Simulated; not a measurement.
Method: DFT PBE, scalar-relativistic, plane waves, PAW. All cells share a 420 eV cutoff and Γ-centred k meshes spaced at most about 0.3 Å⁻¹ (about 0.25 or finer for metals, 2π included). Spin is collinear.

All energies are static (0 K, no zero-point motion).

Compare these two cells of InRhC₄N₄, each relaxed at this level.

1. (parallel moments up to 1.2 μB)

```xyz
10
Lattice="6.2326 0.0000 0.0000 0.0000 6.2326 0.0000 0.0000 0.0000 6.2326" Properties=species:S:1:pos:R:3 pbc="T T T"
In    0.0000    0.0000    0.0000
Rh    3.1163    3.1163    3.1163
C     1.2470    1.2470    1.2470
C     1.2470    4.9856    4.9856
C     4.9856    1.2470    4.9856
C     4.9856    4.9856    1.2470
N     1.9213    1.9213    1.9213
N     1.9213    4.3114    4.3114
N     4.3114    1.9213    4.3114
N     4.3114    4.3114    1.9213
```

2. (parallel moments up to 0.8 μB)

```xyz
10
Lattice="6.0608 0.0000 0.0000 0.0000 6.0608 0.0000 0.0000 0.0000 6.0608" Properties=species:S:1:pos:R:3 pbc="T T T"
In    3.0304    3.0304    3.0304
Rh    0.0000    0.0000    0.0000
C     1.1472    1.1472    1.1472
C     1.1472    4.9137    4.9137
C     4.9137    1.1472    4.9137
C     4.9137    4.9137    1.1472
N     1.8286    1.8286    1.8286
N     1.8286    4.2322    4.2322
N     4.2322    1.8286    4.2322
N     4.2322    4.2322    1.8286
```

Problem. Which placement of the atoms is lower in energy, and by how much?

Solution. Cell 2 is lower, by 135 meV/atom. The two share one framework of sites and differ in which element sits where. Cell 1 has space group P-43m (No. 215), 24.2 Å³/atom and no gap on its mesh; cell 2 has space group P-43m (No. 215), 22.3 Å³/atom and no gap. The shortest distance is 1.17 Å (C–N) in cell 1 and 1.18 Å (C–N) in cell 2. The denser one is the lower, and pressure would at first widen the difference. Even the lower one lies +0.53 eV/atom against the reference forms of the elements (uncorrected), so neither is stable at this level. In cell 1, In has 4 C at 2.16 Å; Rh has 4 N at 2.07 Å; around C lie 1 N at 1.17 Å and 1 In at 2.16 Å; N has 1 C at 1.17 Å and 1 Rh at 2.07 Å. In cell 2, around In lie 4 N at 2.08 Å; Rh is surrounded by 4 C at 1.99 Å; C is surrounded by 1 N at 1.18 Å and 1 Rh at 1.99 Å; around N lie 1 C at 1.18 Å and 1 In at 2.08 Å. Both come from invented guesses.

The magnetic state reached may not be the lowest. Cells relaxed within their symmetry can be saddle points.
